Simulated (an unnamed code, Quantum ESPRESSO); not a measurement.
# Charging H-SiC-H chair, 1 layer, part 2 of 4

How does the Fermi level of H-SiC-H chair, 1 layer move as charge is added against a counter-electrode?

Quantum ESPRESSO 7.5; plane-wave DFT, PBE, GBRV ultrasoft pseudopotentials; geometry by the unnamed code with PAW datasets.

So far: The starting structure; Relaxation with the unnamed code.

## (3) Ground state: charge -0.0247 e a cell

ESM with bc3 puts vacuum below and a metal electrode at the cell's upper end, z = c/2, which holds the counter charge and sets the zero of potential. tot_charge counts missing electrons, so a negative value adds electrons. The energies and forces that the log prints for charged cells are not used here.

Level of this step: plane-wave DFT, PBE, GBRV ultrasoft pseudopotentials (Quantum ESPRESSO 7.5).

The input, q0.in:

```
&control
  prefix = 'q0'
  outdir = './out'
  pseudo_dir = './pseudo'
  calculation = 'scf'
  tprnfor = .true.
/
&system
  ibrav = 0
  nat = 4
  ntyp = 3
  ecutwfc = 40
  ecutrho = 200
  occupations = 'smearing'
  smearing = 'fd'
  degauss = 0.004
  assume_isolated = 'esm'
  esm_bc = 'bc3'
  tot_charge = -0.0247
/
&electrons
  conv_thr = 1e-08
  mixing_beta = 0.4
  electron_maxstep = 120
  mixing_mode = 'local-TF'
/
ATOMIC_SPECIES
  H   1.0080  h_pbe_v1.4.uspp.F.UPF
  C   12.0110  c_pbe_v1.2.uspp.F.UPF
  Si  28.0850  si_pbe_v1.uspp.F.UPF
CELL_PARAMETERS angstrom
  3.12307514887973 0.00000000000000 0.00000000000000
  -1.56153757443986 2.70466241685771 -0.00000000000000
  0.00000000000000 -0.00000000000000 19.11333333330000
ATOMIC_POSITIONS crystal
  H   0.666666666667 0.333333333333 0.021489857022
  C   0.666666666667 0.333333333333 0.079409290407
  Si  0.333333333333 0.666666666667 0.109499747941
  H   0.333333333333 0.666666666667 0.187788133910
K_POINTS automatic
  24 24 1 0 0 0
```

Run with:

```bash
$ OMP_NUM_THREADS=1 mpirun -n 2 pw.x -nk 2 -in q0.in > q0.out
```

The log of the run:

```text
Program PWSCF v.7.5 starts
[citation notice left out]

     Parallel version (MPI & OpenMP), running on       2 processor cores
     Number of MPI processes:                 2
     Threads/MPI process:                     1

     MPI processes distributed on     1 nodes
[...]
Current dimensions of program PWSCF are:
     Max number of different atomic species (ntypx) = 10
     Max number of k-points (npk) =  40000
     Max angular momentum in pseudopotentials (lmaxx) =  4
     Message from routine setup:
     using ibrav=0 with symmetry is DISCOURAGED, use correct ibrav instead

     K-points division:     npool     =       2
     Subspace diagonalization in iterative solution of the eigenvalue problem:
     a serial algorithm will be used

     G-vector sticks info
     --------------------
     sticks:   dense  smooth     PW     G-vecs:    dense   smooth      PW
     Sum         475     379    121                52033    37279    6477

     Using Slab Decomposition

     bravais-lattice index     =            0
     lattice parameter (alat)  =       5.9018  a.u.
     unit-cell volume          =    1089.5033 (a.u.)^3
     number of atoms/cell      =            4
     number of atomic types    =            3
     number of electrons       =        10.02
     number of Kohn-Sham states=            9
     kinetic-energy cutoff     =      40.0000  Ry
     charge density cutoff     =     200.0000  Ry
     scf convergence threshold =      1.0E-08
     mixing beta               =       0.4000
     number of iterations used =            8  local-TF  mixing
     Exchange-correlation= SLA  PW   PBE  PBE
                           (   1   4   3   4   0   0   0)

     Effective Screening Medium Method
     =================================
     Boundary Conditions: Vacuum-Slab-Metal
     total charge in unit cell        =  -0.0247
     grid points for fit at edges     =        4

     celldm(1)=   5.901757  celldm(2)=   0.000000  celldm(3)=   0.000000
     celldm(4)=   0.000000  celldm(5)=   0.000000  celldm(6)=   0.000000

     crystal axes: (cart. coord. in units of alat)
               a(1) = (   1.000000   0.000000   0.000000 )
               a(2) = (  -0.500000   0.866025  -0.000000 )
               a(3) = (   0.000000  -0.000000   6.120036 )

     reciprocal axes: (cart. coord. in units 2 pi/alat)
               b(1) = (  1.000000  0.577350  0.000000 )
               b(2) = ( -0.000000  1.154701  0.000000 )
               b(3) = ( -0.000000  0.000000  0.163398 )

     PseudoPot. # 1 for H  read from file:
     ./pseudo/h_pbe_v1.4.uspp.F.UPF
     Pseudo is Ultrasoft, Zval =  1.0
     Generated by new atomic code, or converted to UPF format
     Using radial grid of  615 points,  2 beta functions with:
                l(1) =   0
                l(2) =   0
     Q(r) pseudized with  8 coefficients,  rinner =    0.700

     PseudoPot. # 2 for C  read from file:
     ./pseudo/c_pbe_v1.2.uspp.F.UPF
     Pseudo is Ultrasoft + core correction, Zval =  4.0
     Generated by new atomic code, or converted to UPF format
     Using radial grid of  721 points,  4 beta functions with:
                l(1) =   0
                l(2) =   0
                l(3) =   1
                l(4) =   1
     Q(r) pseudized with  8 coefficients,  rinner =    1.100   1.100   1.100

     PseudoPot. # 3 for Si read from file:
     ./pseudo/si_pbe_v1.uspp.F.UPF
     Pseudo is Ultrasoft + core correction, Zval =  4.0
     Generated by new atomic code, or converted to UPF format
     Using radial grid of  899 points,  6 beta functions with:
                l(1) =   0
                l(2) =   0
                l(3) =   1
                l(4) =   1
                l(5) =   2
                l(6) =   2
     Q(r) pseudized with  8 coefficients,  rinner =    0.900   0.900   0.900
                                                       0.900   0.900

     atomic species   valence    mass     pseudopotential
     H                 1.00     1.00800     H ( 1.00)
     C                 4.00    12.01100     C ( 1.00)
     Si                4.00    28.08500     Si( 1.00)

      6 Sym. Ops. (no inversion) found

   Cartesian axes

     site n.     atom                  positions (alat units)
         1        H      tau(   1) = (   0.5000000   0.2886751   0.1315187  )
         2        C      tau(   2) = (   0.5000000   0.2886751   0.4859877  )
         3        Si     tau(   3) = (  -0.0000000   0.5773503   0.6701424  )
         4        H      tau(   4) = (  -0.0000000   0.5773503   1.1492702  )

     number of k points=    61  Fermi-Dirac smearing, width (Ry)=  0.0040
                       cart. coord. in units 2pi/alat
        k(    1) = (   0.0000000   0.0000000   0.0000000), wk =   0.0034722
        k(    2) = (   0.0000000   0.0481125   0.0000000), wk =   0.0208333
        k(    3) = (   0.0000000   0.0962250   0.0000000), wk =   0.0208333
        k(    4) = (   0.0000000   0.1443376   0.0000000), wk =   0.0208333
        k(    5) = (   0.0000000   0.1924501   0.0000000), wk =   0.0208333
        k(    6) = (   0.0000000   0.2405626   0.0000000), wk =   0.0208333
        k(    7) = (   0.0000000   0.2886751   0.0000000), wk =   0.0208333
        k(    8) = (   0.0000000   0.3367877   0.0000000), wk =   0.0208333
        k(    9) = (   0.0000000   0.3849002   0.0000000), wk =   0.0208333
        k(   10) = (   0.0000000   0.4330127   0.0000000), wk =   0.0208333
[...]
k(   61) = (   0.3333333   0.5773503   0.0000000), wk =   0.0069444

     Dense  grid:    52033 G-vectors     FFT dimensions: (  27,  27, 180)

     Smooth grid:    37279 G-vectors     FFT dimensions: (  24,  24, 150)

     Initial potential from superposition of free atoms

     starting charge       9.9993, renormalised to      10.0247

     negative rho (up, down):  4.568E-04 0.000E+00
     Starting wfcs are   10 randomized atomic wfcs

     Self-consistent Calculation

     iteration #  1     ecut=    40.00 Ry     beta= 0.40
     Davidson diagonalization with overlap
     ethr =  1.00E-02,  avg # of iterations =  5.6

     negative rho (up, down):  4.595E-05 0.000E+00

     total energy              =     -23.45504573 Ry
     estimated scf accuracy    <       0.45828244 Ry

     iteration #  2     ecut=    40.00 Ry     beta= 0.40
[...]
negative rho (up, down):  2.130E-08 0.000E+00

[...]
total energy              =     -23.45953231 Ry
     estimated scf accuracy    <       0.00229254 Ry

     iteration # 12     ecut=    40.00 Ry     beta= 0.40
[...]
c_bands:  1 eigenvalues not converged
     c_bands:  1 eigenvalues not converged
     c_bands:  1 eigenvalues not converged
     c_bands:  1 eigenvalues not converged
     c_bands:  1 eigenvalues not converged
     c_bands:  2 eigenvalues not converged
     c_bands:  1 eigenvalues not converged
     c_bands:  2 eigenvalues not converged
[...]
negative rho (up, down):  4.654E-07 0.000E+00

[...]
total energy              =     -23.45887923 Ry
     estimated scf accuracy    <       0.00134210 Ry

     iteration # 13     ecut=    40.00 Ry     beta= 0.40
[...]
c_bands:  1 eigenvalues not converged
     c_bands:  1 eigenvalues not converged
     c_bands:  1 eigenvalues not converged
     c_bands:  1 eigenvalues not converged
     c_bands:  2 eigenvalues not converged
     c_bands:  1 eigenvalues not converged
[...]
negative rho (up, down):  7.075E-04 0.000E+00

[...]
total energy              =     -23.45892776 Ry
     estimated scf accuracy    <       0.00055695 Ry

     iteration # 14     ecut=    40.00 Ry     beta= 0.40
[...]
c_bands:  4 eigenvalues not converged
     c_bands:  4 eigenvalues not converged
     c_bands:  2 eigenvalues not converged
     c_bands:  2 eigenvalues not converged
     c_bands:  3 eigenvalues not converged
     c_bands:  3 eigenvalues not converged
     c_bands:  1 eigenvalues not converged
     c_bands:  3 eigenvalues not converged
     c_bands:  1 eigenvalues not converged
     c_bands:  3 eigenvalues not converged
     c_bands:  1 eigenvalues not converged
     c_bands:  1 eigenvalues not converged
     c_bands:  4 eigenvalues not converged
     c_bands:  4 eigenvalues not converged
     c_bands:  2 eigenvalues not converged
     c_bands:  1 eigenvalues not converged
     c_bands:  1 eigenvalues not converged
     c_bands:  1 eigenvalues not converged
     c_bands:  2 eigenvalues not converged
     c_bands:  3 eigenvalues not converged
     c_bands:  1 eigenvalues not converged
     c_bands:  1 eigenvalues not converged
     c_bands:  2 eigenvalues not converged
     c_bands:  3 eigenvalues not converged
     c_bands:  3 eigenvalues not converged
     c_bands:  1 eigenvalues not converged
     c_bands:  1 eigenvalues not converged
     c_bands:  2 eigenvalues not converged
     c_bands:  2 eigenvalues not converged
[...]
negative rho (up, down):  9.524E-05 0.000E+00

[...]
total energy              =     -23.45957313 Ry
     estimated scf accuracy    <       0.00081437 Ry

[...]
iteration # 21     ecut=    40.00 Ry     beta= 0.40
[...]
c_bands:  1 eigenvalues not converged
     c_bands:  1 eigenvalues not converged
     c_bands:  1 eigenvalues not converged
     c_bands:  1 eigenvalues not converged
[...]
negative rho (up, down):  3.436E-05 0.000E+00

[...]
total energy              =     -23.46035325 Ry
     estimated scf accuracy    <       0.00000117 Ry

     iteration # 22     ecut=    40.00 Ry     beta= 0.40
[...]
c_bands:  1 eigenvalues not converged
     c_bands:  1 eigenvalues not converged
     c_bands:  1 eigenvalues not converged
[...]
negative rho (up, down):  2.253E-05 0.000E+00

[...]
total energy              =     -23.46034296 Ry
     estimated scf accuracy    <       0.00000061 Ry

     iteration # 23     ecut=    40.00 Ry     beta= 0.40
[...]
c_bands:  2 eigenvalues not converged
[...]
negative rho (up, down):  3.177E-05 0.000E+00

[...]
total energy              =     -23.46030701 Ry
     estimated scf accuracy    <       0.00000167 Ry

     iteration # 24     ecut=    40.00 Ry     beta= 0.40
[...]
negative rho (up, down):  2.032E-05 0.000E+00

[...]
total energy              =     -23.46026365 Ry
     estimated scf accuracy    <       0.00000053 Ry

     iteration # 25     ecut=    40.00 Ry     beta= 0.40
[...]
c_bands:  1 eigenvalues not converged
[...]
negative rho (up, down):  2.200E-05 0.000E+00

[...]
total energy              =     -23.46027485 Ry
     estimated scf accuracy    <       0.00000020 Ry

     iteration # 26     ecut=    40.00 Ry     beta= 0.40
[...]
negative rho (up, down):  2.422E-05 0.000E+00

[...]
total energy              =     -23.46028334 Ry
     estimated scf accuracy    <       0.00000013 Ry

     iteration # 27     ecut=    40.00 Ry     beta= 0.40
[...]
negative rho (up, down):  2.398E-05 0.000E+00

[...]
total energy              =     -23.46028043 Ry
     estimated scf accuracy    <       0.00000004 Ry

     iteration # 28     ecut=    40.00 Ry     beta= 0.40
[...]
c_bands:  2 eigenvalues not converged
[...]
negative rho (up, down):  2.210E-05 0.000E+00

[...]
End of self-consistent calculation

          k = 0.0000 0.0000 0.0000 (  4591 PWs)   bands (ev):

   -17.1811 -10.8385  -6.2335  -3.8244  -3.8244   0.0100   0.1141   1.3209
     1.5535

          k = 0.0000 0.0481 0.0000 (  4605 PWs)   bands (ev):

   -17.1546 -10.8189  -6.2249  -3.9739  -3.8621   0.0452   0.1473   1.3514
     1.5854

          k = 0.0000 0.0962 0.0000 (  4617 PWs)   bands (ev):

   -17.0753 -10.7613  -6.2013  -4.3792  -3.9695   0.1491   0.2467   1.4355
     1.6895

          k = 0.0000 0.1443 0.0000 (  4613 PWs)   bands (ev):

   -16.9441 -10.6689  -6.1706  -4.9476  -4.1307   0.3186   0.4123   1.5728
     1.8496

          k = 0.0000 0.1925 0.0000 (  4606 PWs)   bands (ev):

   -16.7631 -10.5481  -6.1668  -5.5703  -4.3260   0.5445   0.6429   1.7314
     2.0981

          k = 0.0000 0.2406 0.0000 (  4630 PWs)   bands (ev):

   -16.5352 -10.4107  -6.4549  -5.9294  -4.5359   0.8037   0.9438   1.7717
     2.1895

[...]
the Fermi energy is     0.0382 ev

!    total energy              =     -23.46027912 Ry
     estimated scf accuracy    <          8.9E-09 Ry
     smearing contrib. (-TS)   =      -0.00023928 Ry
     internal energy E=F+TS    =     -23.46003984 Ry

     The total energy is F=E-TS. E is the sum of the following terms:
     one-electron contribution =   -1132.96103547 Ry
     hartree contribution      =     568.09246804 Ry
     xc contribution           =      -9.44193006 Ry
     ewald contribution        =     550.85045765 Ry

     convergence has been achieved in  28 iterations

     negative rho (up, down):  2.210E-05 0.000E+00

     Forces acting on atoms (cartesian axes, Ry/au):

     atom    1 type  1   force =     0.00000000    0.00000000   -0.00441538
     atom    2 type  2   force =     0.00000000   -0.00000000    0.00765758
     atom    3 type  3   force =     0.00000000    0.00000000   -0.00634935
     atom    4 type  1   force =     0.00000000    0.00000000    0.00260959

     Total force =     0.011192     Total SCF correction =     0.000024

[...]
=------------------------------------------------------------------------------=
   JOB DONE.
=------------------------------------------------------------------------------=
[...]
```

The run finished, but its numbers are not taken as the system's. The fault: added electrons spill across the gap towards the electrode.

## (4) Ground state: charge -0.0124 e

The charge is stepped; where the run before has converged, its density is the start.

q1.in is the input of step 3 with these lines changed:

```diff
@@ -1,3 +1,3 @@
 &control
-  prefix = 'q0'
+  prefix = 'q1'
   outdir = './out'
@@ -18,3 +18,3 @@
   esm_bc = 'bc3'
-  tot_charge = -0.0247
+  tot_charge = -0.0124
 /
@@ -25,2 +25,3 @@
   mixing_mode = 'local-TF'
+  startingpot = 'file'
 /
```

Run with:

```bash
$ cp -r out/q0.save out/q1.save
$ OMP_NUM_THREADS=1 mpirun -n 2 pw.x -nk 2 -in q1.in > q1.out
```

The log of the run:

```text
[banner, memory and clock lines left out]
Program PWSCF v.7.5 starts
[...]
Message from routine setup:
[...]
number of electrons       =        10.01
     number of Kohn-Sham states=            9
     kinetic-energy cutoff     =      40.0000  Ry
     charge density cutoff     =     200.0000  Ry
[...]
number of k points=    61  Fermi-Dirac smearing, width (Ry)=  0.0040
[...]
Dense  grid:    52033 G-vectors     FFT dimensions: (  27,  27, 180)
[...]
The initial density is read from file :
[...]
negative rho (up, down):  2.207E-05 0.000E+00
     Starting wfcs are   10 randomized atomic wfcs
[...]
negative rho (up, down):  1.066E-05 0.000E+00
[...]
estimated scf accuracy    <       0.00175074 Ry
[...]
negative rho (up, down):  4.056E-06 0.000E+00
[...]
estimated scf accuracy    <       0.00127710 Ry
[...]
negative rho (up, down):  2.555E-06 0.000E+00
[...]
estimated scf accuracy    <       0.00026836 Ry
[...]
negative rho (up, down):  1.262E-06 0.000E+00
[...]
estimated scf accuracy    <       0.00017525 Ry
[...]
negative rho (up, down):  1.609E-06 0.000E+00
[...]
estimated scf accuracy    <       0.00011120 Ry
[...]
negative rho (up, down):  1.034E-05 0.000E+00
[...]
estimated scf accuracy    <       0.00012065 Ry
[...]
negative rho (up, down):  2.076E-04 0.000E+00
[...]
estimated scf accuracy    <       0.00003323 Ry
[...]
negative rho (up, down):  2.788E-04 0.000E+00
[...]
estimated scf accuracy    <       0.00000965 Ry
[...]
negative rho (up, down):  2.977E-04 0.000E+00
[...]
estimated scf accuracy    <       0.00000342 Ry
[...]
negative rho (up, down):  2.718E-04 0.000E+00
[...]
estimated scf accuracy    <       0.00000273 Ry
[...]
negative rho (up, down):  2.691E-04 0.000E+00
[...]
estimated scf accuracy    <       0.00000047 Ry
[...]
negative rho (up, down):  2.660E-04 0.000E+00
[...]
estimated scf accuracy    <       0.00000029 Ry
[...]
negative rho (up, down):  2.802E-04 0.000E+00
[...]
estimated scf accuracy    <       0.00000044 Ry
[...]
negative rho (up, down):  2.782E-04 0.000E+00
[...]
estimated scf accuracy    <       0.00000007 Ry
[...]
negative rho (up, down):  2.803E-04 0.000E+00
[...]
estimated scf accuracy    <       0.00000005 Ry
[...]
negative rho (up, down):  2.797E-04 0.000E+00
[...]
estimated scf accuracy    <       0.00000004 Ry
[...]
negative rho (up, down):  2.800E-04 0.000E+00
[...]
the Fermi energy is    -0.9272 ev
!    total energy              =     -23.45863210 Ry
     estimated scf accuracy    <          9.1E-09 Ry
     smearing contrib. (-TS)   =      -0.00012902 Ry
     internal energy E=F+TS    =     -23.45850309 Ry
[...]
one-electron contribution =   -1132.30960938 Ry
     hartree contribution      =     567.44100104 Ry
     xc contribution           =      -9.44035240 Ry
     ewald contribution        =     550.85045765 Ry
     convergence has been achieved in  17 iterations
     negative rho (up, down):  2.800E-04 0.000E+00
[...]
Total force =     0.009658     Total SCF correction =     0.000253
[...]
```

Read from the output:

```
Fermi energy                                                   : -0.9272 eV
slope of the potential below                                   : -0.004886 eV/Å
vacuum line at the lower end of the cell, over the Fermi level : 1.312 eV
slope of the potential above                                   : -0.2656 eV/Å
vacuum line at the upper end of the cell, over the Fermi level : 0.9271 eV
```

(Continued in part 3 of 4.)

[Logs are printed without paths, hosts, clocks, repeated set-up lines and the standing remarks that a program may print on its own settings, such as how far it seeks lower states.]

[Hosts, paths, dates, database ids (printed as entryN), source tags and the programs' standing remarks are cut or masked in the printed files.]

[Maps of the electrostatic potential energy from the unnamed code leave out the sawtooth potential of an applied field or a dipole correction, so their vacuum need not be flat; planar profiles and work functions include it.]
